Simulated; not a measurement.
The guess for VF3 was made by a generator: random cell by space group and Wyckoff sites (I4mm, No. 107). The dimensions are guesses.

```cif
data_structure
_symmetry_space_group_name_H-M 'I4mm'
_symmetry_Int_Tables_number 107
_cell_length_a 4.5588
_cell_length_b 4.5588
_cell_length_c 5.5205
_cell_angle_alpha 90.000
_cell_angle_beta 90.000
_cell_angle_gamma 90.000
_cell_volume 114.73
loop_
_atom_site_label
_atom_site_type_symbol
_atom_site_symmetry_multiplicity
_atom_site_Wyckoff_symbol
_atom_site_fract_x
_atom_site_fract_y
_atom_site_fract_z
_atom_site_occupancy
V1 V 2 a 0.00000 0.00000 0.22151 1
F1 F 4 b 0.00000 0.50000 0.02174 1
F2 F 2 a 0.00000 0.00000 0.94740 1
```

Level of theory: DFT PBE, scalar-relativistic, plane waves, PAW. Cutoff 420 eV, Gaussian smearing, Γ-centred meshes. Cell and atoms relax first on a coarse mesh, the cell is then made exact in the group found at 0.06 to 0.08 Å, and last on a converged mesh; the steps can't lower the symmetry of their start. Collinear spin, starting moments V 2.0 μB.

A guess keeps its type if space group and coordination stay and the shape of the cell changes little (axis ratios within about 15 %, angles within 6°); the volume may change.

Q: Will the relaxed cell still be of the starting type?

A: It doesn't keep its type. The symmetry stays I4mm (No. 107). The volume per atom grows by 19.0 %, from 14.3 to 17.1 Å³. The shortest distance goes from 1.51 Å (V–F) to 1.79 Å (V–F). The ratio c/a of the conventional cell changes by a factor of 2.00. Counting neighbours within 15 % of an atom's shortest distance, the start has F 1/4, V 1 and the end F 1/2, V 5. In detail, at the end V has 1 F at 1.79 Å and 4 F at 1.93 Å; F on a site of symmetry 2mm is surrounded by 2 V at 1.93 Å; around F on a site of symmetry 4mm lies 1 V at 1.79 Å.

```cif
data_structure
_symmetry_space_group_name_H-M 'P 1'
_symmetry_Int_Tables_number 1
_cell_length_a 5.3736
_cell_length_b 5.3736
_cell_length_c 5.3736
_cell_angle_alpha 138.165
_cell_angle_beta 138.165
_cell_angle_gamma 60.650
_cell_volume 68.29
loop_
_atom_site_label
_atom_site_type_symbol
_atom_site_fract_x
_atom_site_fract_y
_atom_site_fract_z
_atom_site_occupancy
V1 V 0.08905 0.08905 0.00000 1
F1 F 0.61372 0.11372 0.50000 1
F2 F 0.11372 0.61372 0.50000 1
F3 F 0.89590 0.89590 0.00000 1
```

Formation energies are uncorrected and refer to the elements' standard structures at the same level (F₂ as a molecule).

Q: At what energy does it end?

A: −2.67 eV/atom.

The last run used collinear spin, a 14×14×14 mesh for its 4-atom cell and Gaussian smearing of 0.10 eV. Weakly bound directions are ill-defined at this level, which has no dispersion term. No Hubbard U is applied to the open shell of V. The magnetic state reached may not be the lowest. A structure relaxed within its symmetry needn't be a true minimum. Another cell of the same search, in R-3c, lies 210 meV/atom lower, so this cell isn't the stable form at this level.

In counts of neighbours, a slash parts the counts of unlike sites.

Timing: 4 of the runs behind this (inputs of 4 to 8 atoms; 1 unconverged or failed) lasted 21 s to 2.7 min of wall time each, on one thread of AMD EPYC 9R45 (Zen 5). Launch command: `dft run input.yaml --threads 1 --pin off --max-ram 2560MiB --backend cpu --events-out ev --progress --plain --runs-dir out`. The hosts were shared, and the program was a development build.
